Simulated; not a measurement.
Method: DFT PBE, scalar-relativistic, plane waves, PAW. All cells share a 420 eV cutoff and Γ-centred k meshes spaced about 0.3 Å⁻¹ or finer (0.25 for metals, 2π included). No spin polarisation.

These are static total energies at zero pressure.

Two relaxed structures of Y2Se:

A. Space group R-3m (No. 166), trigonal, a = 3.898 Å, c = 19.184 Å. Y has 3 Se at 2.84 Å, 9 Y at 3.69–3.90 Å and 3 Y at 4.13 Å; Se is surrounded by 6 Y at 2.84 Å.

B. Space group P4/mmm (No. 123), tetragonal, a = 3.549 Å, c = 12.512 Å. Y on a site of symmetry 4mm is surrounded by 4 Se at 3.15 Å and 9 Y at 3.55–3.65 Å; Y on a site of symmetry 4/mmm has 8 Se at 3.06 Å and 6 Y at 3.55–3.65 Å; Y on a second site of symmetry 4/mmm has 12 Y at 3.55–3.62 Å; Se has 8 Y at 3.06–3.15 Å and 5 Se at 3.51–3.55 Å.

Question: Which is lower in energy, and by how much?

Answer: A is lower, by 169 meV/atom. A has the anti-cadmium chloride type, space group R-3m (No. 166), 28.0 Å³/atom and no gap on its mesh; B has space group P4/mmm (No. 123), 26.3 Å³/atom and no gap. Counting Se atoms around Y (those within 1.25 times the shortest such distance or 1.15 times the sum of covalent radii; the shortest distance is added where it is long for a bond; a slash parts the counts of unlike sites), A has Y 3 and B has Y 2 from 4.5 Å/4/8. The lower one is the more open, so pressure narrows the difference. Both come from trial cells of a structure search.

With atoms moved at random, A came back. B had no clear such test and can be a saddle point.

Wall time of the runs, where recorded: PBE cell relaxation (2 runs, 3 to 6 atoms), 2.2 to 2.5 min each on one thread; PBE phonon run, 17 min on 3 threads. They ran on Arm Neoverse V1. Launch command of the longest: `dft run input.yaml --threads 3 --pin off --max-ram 7680MiB --backend cpu --events-out ev --progress --plain --runs-dir out`. Each time covers all that its run computed. The hosts were shared with other jobs. The program was a development build.
